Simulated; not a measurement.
## A plane-wave run on CsYS₂

input.yaml

```yaml
crystal:
  lattice:
    - [2.112978, 3.659784, 0.0]
    - [-2.112978, 3.659784, 0.0]
    - [0.0, -2.439856, 7.575691]
  atoms:
    - { symbol: "Y", position: [0.5, 0.5, 0.5] }
    - { symbol: S, position: [0.2334, 0.2334, 0.7002] }
    - { symbol: S, position: [0.7666, 0.7666, 0.2998] }
    - { symbol: Cs, position: [0.0, 0.0, 0.0] }
  symmetry: { tolerance: 0.0003 }
kpoints:
  mp_grid: { grid: [7, 7, 7], shift: [0, 0, 0] }
  band_path:
    path:
      - [0.0, 0.0, 0.0]
      - [0.0, 0.0, 0.5]
      - [0.31604581, -0.31604581, 0.5]
      - [0.31604581, -0.36790838, 0.18395419]
      - [0.5, 0.0, 0.0]
      - [0.0, 0.0, 0.0]
      - [0.3419771, -0.3419771, 0.0]
      - [0.31604581, -0.3419771, 0.3419771]
      - [0.0, -0.5, 0.5]
      - [0.0, 0.0, 0.0]
    npoints: 6
magnetization:
  spin_polarized: false
scf:
  occupations: { method: methfessel_paxton, width: 0.0174 }
  lower_state_search: "off"
  max_iter: 200
hamiltonian:
  pseudopotentials: { kind: paw }
  xc: pbesol
basis:
  ecutwfc: 420
  fft_grid_basis: typed
output:
  forces: true
  stress: true
  eigenvalues: true
  bader: true
  populations: true
  elf: true
  write_potential: true
  volumetric_format: npy
  dos:
    e_range: [-12, 8]
    de: 0.05
    projected: { site_lists: { Cs: [Cs], S: [S], "Y": ["Y"] } }
checkpoint:
  read: saved_state
```

The saved state is an earlier solution for the same cell, perhaps on another mesh. 

Output (shortened):

```
SCF iter   1: F=—  Δρ=1.70e-4  dr2=7.78e-5
SCF iter   2: F=—  S|Δr|=    0.00e0  Δρ=9.13e-5  dr2=1.85e-5
SCF iter   3: F=—  S|Δr|=    0.00e0  Δρ=2.87e-5  dr2=1.83e-6
SCF iter   4: F=-11157.9623 eV  S|Δr|=    0.00e0  Δρ=8.15e-6  dr2=9.90e-8
Free energy (F): -11157.9623 eV
Harris-Foulkes:  -11157.9623 eV  (|F-HF|=6.34e-8)
Internal energy: -11157.9623 eV  (E = F + TS)
E sigma→0 (E₀):  -11157.9623 eV
Fermi energy:    6.8476 eV
--- Per-component energies (eV) ---
  E_band       = -169.4902
  E_kinetic    = 659.0017
  E_local      = -1166.9208  (includes V_loc(G=0)·N_el)
  E_nonlocal   = 138.8426
  E_hartree    = 393.1859
  E_xc         = -538.1034
  E_vxc        = -500.9636  (∫ρ·V_xc dr)
  E_paw        = -8924.9507  (= ΣΔE_a)
  E_vpaw       = -85.8185  (= ΣTr[D̂ρ^β])
  E_aug_tail   = 0.0000  (compensation charges beyond the density's cutoff)
  E_ewald      = -1719.4346
  E_core_change = 0.4168  (= ΣΔE_core)
  E_smearing   =  0.0000  (= −TS)
--- Forces (eV/Å), atoms counted from 1 ---
  atom   1  Y      0.0000     0.0000     0.0000
  atom   2  S      0.0000     0.0000    -1.1143
  atom   3  S      0.0000     0.0000     1.1143
  atom   4  Cs     0.0000     0.0000     0.0000
--- Stress (GPa, compression-positive) ---
       -4.5547       0.0000       0.0000
        0.0000      -4.5547       0.0000
        0.0000       0.0000      -0.2640
  P = ⅓ Tr σ = -3.1245 GPa (-31.245 kbar)
--- Löwdin populations: 4 sites ---
  site symbol       q [e]
     0      Y     10.1666
     1      S      6.7105
     2      S      6.7105
     3     Cs      8.2289
  spilling = 0.0057 (of n_electrons = 32.0000)
--- Bader charges: 4 sites ---
  site symbol  charge [e]  shift [e]
     0      Y      1.9608     0.0000
     1      S     -1.3528     0.0000
     2      S     -1.3528     0.0000
     3     Cs      0.7449     0.0000
```

Origin: a known structure type with other elements, at an estimated volume, so it need not be a known compound.

The run behind this (4 atoms in its input) needed 31 s of wall time on one thread (processor not recorded). The program was a development build.
